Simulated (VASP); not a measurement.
Crystal: YS.

```
Y S
1.0
     0.00000    3.06011    3.06011
     3.06011    0.00000    3.06011
     3.06011    3.06011    0.00000
Y S
1 1
Direct
  0.50000 0.50000 0.50000
  0.75000 0.75000 0.75000
```

The cell was built by a generator and needn't be a form met in nature.

```yaml
Program: VASP 6.6.1
Task: single point
Functional: PBE
Potentials_or_basis: VASP PAW PBE potentials, release 64 (Y_sv, S)
Cutoff: 520 eV
k_mesh: 8 × 8 × 8
Occupations: fermi-dirac, width 0.05 eV
Spin: no spin polarisation
```

On this cell: pressure -0.1 GPa; largest force zero by symmetry; band gap on the k mesh none (metal or under the smearing width).

The same run follows on a disturbed copy (atoms moved at random, drawn with an rms of 0.05 Å):

```
CELL_PARAMETERS angstrom
0.00000 3.06011 3.06011
3.06011 0.00000 3.06011
3.06011 3.06011 0.00000
ATOMIC_POSITIONS crystal
Y 0.50157 0.49946 0.50986
S 0.76465 0.73925 0.75276
```

What changes?

The energy (extrapolated to zero smearing) moves by +5.3 meV/atom; pressure 0.0 GPa; largest force 0.372 eV/Å; band gap on the k mesh none (metal or under the smearing width).

Forces on the atoms (eV/Å):
```
Y   -0.341  0.129  0.077
S    0.341 -0.129 -0.077
```

Stress tensor (GPa, compression positive):
```
-0.03 -0.27 -0.49
-0.27  0.03  1.34
-0.49  1.34  0.03
```

Cost: of two timed runs behind this (PBE single point; inputs of 2 atoms), the shorter took 32 s of wall time and the longer 3.3 min, on one MPI rank of Intel Xeon Platinum 8488C (Sapphire Rapids). Launch command: `mpirun -np 1 vasp_std > vasp.out`. The hosts were shared with other jobs, which can slow a run.
